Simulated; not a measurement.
AgF, AgCl, AgI: one prototype (zincblende), with F, Cl, I on the same site. Each was relaxed with r2SCAN, and the gaps are read on those cells (d direct, i indirect). All cells are spin-unpolarised, without nuclear motion, and some may be hypothetical.

```json
{"compound": "AgF", "a (Å)": "5.348", "gap, PBE (eV)": "0.07 d (Γ)", "gap, r2SCAN (eV)": "0.41 d (Γ)", "gap, HSE06 (eV)": "1.89 d (Γ)"}
{"compound": "AgI", "a (Å)": "6.577", "gap, PBE (eV)": "1.34 d (Γ)", "gap, r2SCAN (eV)": "1.82 d (Γ)", "gap, HSE06 (eV)": "2.51 d (Γ)"}
```

Q: Fill in the row for AgCl.

A:
```csv
compound,a (Å),"gap, PBE (eV)","gap, r2SCAN (eV)","gap, HSE06 (eV)"
AgCl,5.987,1.25 d (Γ),1.65 d (Γ),2.71 d (Γ)
```
Ag has 4 Cl at 2.59 Å; Cl has 4 Ag at 2.59 Å.

Spin-orbit coupling is left out, which matters wherever the heavy atoms make up the band edges.

Gaps or overlaps of about a tenth of an eV are at the limit of these meshes: between the points read a gap can be smaller or closed.

The meshes of the hybrids are coarse, so their gaps aren't converged to the digits shown.

Time and hardware: 16 timed runs behind this (inputs of 2 atoms) took 2.1 to 59 s of wall time each (median 9.6 s), on 2 threads of Arm Neoverse V1 or Arm Neoverse V2. The hosts were shared with other jobs. The program was a development build.
